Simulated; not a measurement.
This log comes from an electronic-structure code, run on InAs built on the zincblende prototype. It starts from the PBEsol minimum.

Structure:
```
In As
1.0
     0.00000    3.04497    3.04497
     3.04497    0.00000    3.04497
     3.04497    3.04497    0.00000
In As
1 1
Direct
  0.00000 0.00000 0.00000
  0.25000 0.25000 0.25000
```

Output, abridged:
```
Crystal: 2 atoms, lattice volume = 56.465 Å³
Basis set: ecut = 500 eV, 1459 PW (Γ)
Bands: 18, of which v1, the nominal top of the filled ones, is band 14 counted from 1 (13 counted from 0)
Symmetry: 24 space group operations
Space group: F-43m (ITA 216)
k-points: 16 of 216 (time reversal used)
preconditioner: auto → Kerker (q_TF=auto, 2.427 Å⁻¹)  [metal: Δε(μ)=0.059 eV  σ=0.030 eV  ℏωp=21.0 eV]
rVV10 density: all electrons in the spheres
relax step 1: F+E_penalty+E_count = -10473.97990424 eV  P = -0.216 GPa  Ω = 56.465 Å³
relax step 2: F+E_penalty+E_count = -10473.98004967 eV  P = +0.093 GPa  Ω = 56.164 Å³
relax step 3: F+E_penalty+E_count = -10473.98006712 eV  P = -0.001 GPa  Ω = 56.254 Å³
relax step 4: F+E_penalty+E_count = -10473.98004837 eV  P = -0.002 GPa  Ω = 56.254 Å³  (SCF on a basis re-selected at this cell)
Free energy (F): -10473.980048 eV
Internal energy: -10473.979725 eV  (E = F + TS)
E sigma→0 (E₀):  -10473.979887 eV
Entropy (-TS):   -0.000323 eV (-0.161 meV/atom)
Fermi energy:    7.453156 eV
--- Per-component energies (eV) ---
  E_band       = -336.193481
  E_kinetic    = 346.212610
  E_local      = -3300.941651
  E_nonlocal   = -302.048446
  E_hartree    = 1596.582923
  E_xc         = -271.596648
  E_vxc        = -189.898455
  E_paw        = -6033.164726
  E_vpaw       = -94.427796
  E_vtau       = 11.744423
  E_ewald      = -2508.531929
  E_core_change = -0.491862
  E_smearing   = -0.000323
--- Stress (GPa, compression-positive) ---
       -0.001655       0.000000       0.000000
        0.000000      -0.001655       0.000000
        0.000000       0.000000      -0.001655
  P = ⅓ Tr σ = -0.0017 GPa (-0.017 kbar)
--- Relaxed structure (3 steps of the walk, 3 accepted, 1 SCFs on fresh bases) ---
  F+E_penalty+E_count = -10473.98004837 eV
  cell:  # Å, volume = 56.2544 Å³
    - [0.000000, 3.041181, 3.041181]
    - [3.041181, 0.000000, 3.041181]
    - [3.041181, 3.041181, 0.000000]
  atoms:
    - { symbol: In, position: [0.000000, 0.000000, 0.000000] }
    - { symbol: As, position: [0.250000, 0.250000, 0.250000] }
```

Question: Reconstruct the input.

Answer:
```yaml
crystal:
  # lattice and atoms as above
kpoints:
  mp_grid: { grid: [6, 6, 6] }
hamiltonian:
  xc: r2scan
  dispersion: rvv10
scf:
  occupations: { method: fermi_dirac, width: 0.03 }
relax:
  f_tol: 0.01
  cell: {}
  max_steps: 120
```
The term E_vtau belongs to a meta-GGA, which reads the kinetic-energy density. The relax steps with a changing cell volume need the relax block with cell. The lines shown narrow the functional down without fixing it; this is the one that was run. This is the file that was run; thresholds and some counts can't be read off the log exactly.

Command: `dft run input.yaml --threads 2 --pin off --max-ram 29491MiB --backend cpu --events-out ev --progress --plain --runs-dir out`. Wall time 10 s on 2 threads of AMD EPYC 7R13 Processor (Zen 3), with other jobs on the host, load about 0.8 per core; peak host memory 0.7 GiB.

(Simulation; spin polarisation is off.)
